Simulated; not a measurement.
Structure: a free-standing Janus 1T monolayer of CdBrI, at its r2SCAN minimum. In-plane lattice: a = 4.164 Å, b = 4.164 Å, γ = 120.0°; thickness between the outer nuclei 3.26 Å. Cd is surrounded by 3 Br at 2.83 Å and 3 I at 2.98 Å; Br is surrounded by 3 Cd at 2.83 Å; I is surrounded by 3 Cd at 2.98 Å.

```cif
data_structure
_symmetry_space_group_name_H-M 'P 1'
_symmetry_Int_Tables_number 1
_cell_length_a 4.1643
_cell_length_b 4.1643
_cell_length_c 30.3053
_cell_angle_alpha 90.000
_cell_angle_beta 90.000
_cell_angle_gamma 120.000
_cell_volume 455.13
loop_
_atom_site_label
_atom_site_type_symbol
_atom_site_fract_x
_atom_site_fract_y
_atom_site_fract_z
_atom_site_occupancy
Cd1 Cd 0.00000 0.00000 0.29981 1
Br1 Br 0.33333 0.66667 0.34935 1
I1 I 0.66667 0.33333 0.24177 1
```
The sheet repeats along a and b alone.

The questions ask for values computed with a plane-wave code on this geometry. The cell comes from a prototype generator: it can be a known phase or a hypothetical one. Spin polarisation is off.

Q: Is there a gap with PBE, and of what kind?

A: PBE gives a direct gap of 2.60 eV at Γ.

Q: How does the gap change from PBE to r2SCAN (12×12×1)?

A: With r2SCAN the valence top lies at Γ and the conduction bottom at M, 3.14 eV higher; the smallest vertical gap, at Γ, is 3.17 eV. The lowest empty level at Γ lies only 24 meV higher, so the place of the conduction bottom isn't settled. The gap differs by +0.54 eV from PBE's.

Q: How does the gap change from PBE to HSE06 (6×6×1)?

A: The HSE06 gap is direct at Γ: 3.62 eV. The gap differs by +1.02 eV from PBE's.

Q: How does the gap change from PBE to LC-ωPBE (6×6×1)?

A: LC-ωPBE gives a direct gap of 8.44 eV at Γ. The gap differs by +5.84 eV from PBE's.

Q: Roughly how does the cost of the LDA run (12×12×1) compare with r2SCAN's (12×12×1)?

A: About 0.4 times as much (29 core-seconds against 70 core-seconds, on 4 threads of Arm Neoverse V2, with other jobs on the host).

No spin-orbit coupling is included; it can move band edges with weight on the heavy atoms by tenths of an eV.

The meshes of the hybrids are coarse, so their gaps aren't converged to the digits shown.

For some runs the program warns that the potential is rough where the density is thin, which bears on empty states near the vacuum.
